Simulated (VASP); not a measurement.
HgO:

```
Hg O
1.0
     4.27755    0.00000    0.00000
    -2.13877    3.70446    0.00000
     0.00000    0.00000    4.96639
Hg O
2 2
Direct
  0.00000 0.00000 0.00000
  0.00000 0.00000 0.50000
  0.33333 0.66667 0.00000
  0.66667 0.33333 0.00000
```

The cell was built by a generator and needn't be a form met in nature.

```yaml
Program: VASP 6.6.1
Task: relaxation of cell and atoms
Functional: rev-vdW-DF2
Potentials_or_basis: VASP PAW PBE potentials, release 64 (Hg, O)
Cutoff: 600 eV
k_mesh: 7 × 7 × 6
Occupations: tetrahedron, uncorrected, width 0.01 eV
Spin: no spin polarisation
```

At the start: pressure 2.6 GPa; volume 19.67 Å³/atom.

Where does the relaxation end?

Over 13 steps the energy falls by 322.6 meV/atom and the volume is 20.30 Å³/atom (+3.2 %); space group P6/mmm (No. 191, to 0.05 Å).

The path:
```csv
step,energy change (eV),largest force (eV/Å),pressure (GPa),volume (Å³)
1,0.0000,0.0000,2.61,78.70
2,-1.1755,0.0000,-2.23,81.31
3,-1.2625,0.0000,-1.49,81.64
4,-1.2497,0.0000,1.29,81.97
5,-1.2894,0.0000,-0.48,81.84
6,-1.2896,0.0000,-0.32,81.86
7,-1.2899,0.0000,0.08,81.36
8,-1.2899,0.0000,-0.03,81.49
9,-1.2903,0.0000,0.00,81.33
10,-1.2904,0.0000,0.08,81.09
11,-1.2904,0.0000,0.07,81.12
12,-1.2904,0.0000,-0.07,81.25
13,-1.2904,0.0000,-0.01,81.19
```

Final structure:
```
CELL_PARAMETERS angstrom
3.93352 0.00000 0.00000
-1.96676 3.40653 0.00000
0.00000 0.00000 6.05893
ATOMIC_POSITIONS crystal
Hg 0.00000 0.00000 0.00000
Hg 0.00000 0.00000 0.50000
O 0.33333 0.66667 0.00000
O 0.66667 0.33333 0.00000
```

Caveat: the PAW data sets were made with another functional, which shifts forces and pressure a little.

Timing: the rev-vdW-DF2 cell relaxation behind this (4 atoms in its input) took 21 min (wall time) on one MPI rank of Intel Xeon Platinum 8259CL (Skylake/Cascade Lake). The host was shared, so the time is rough.
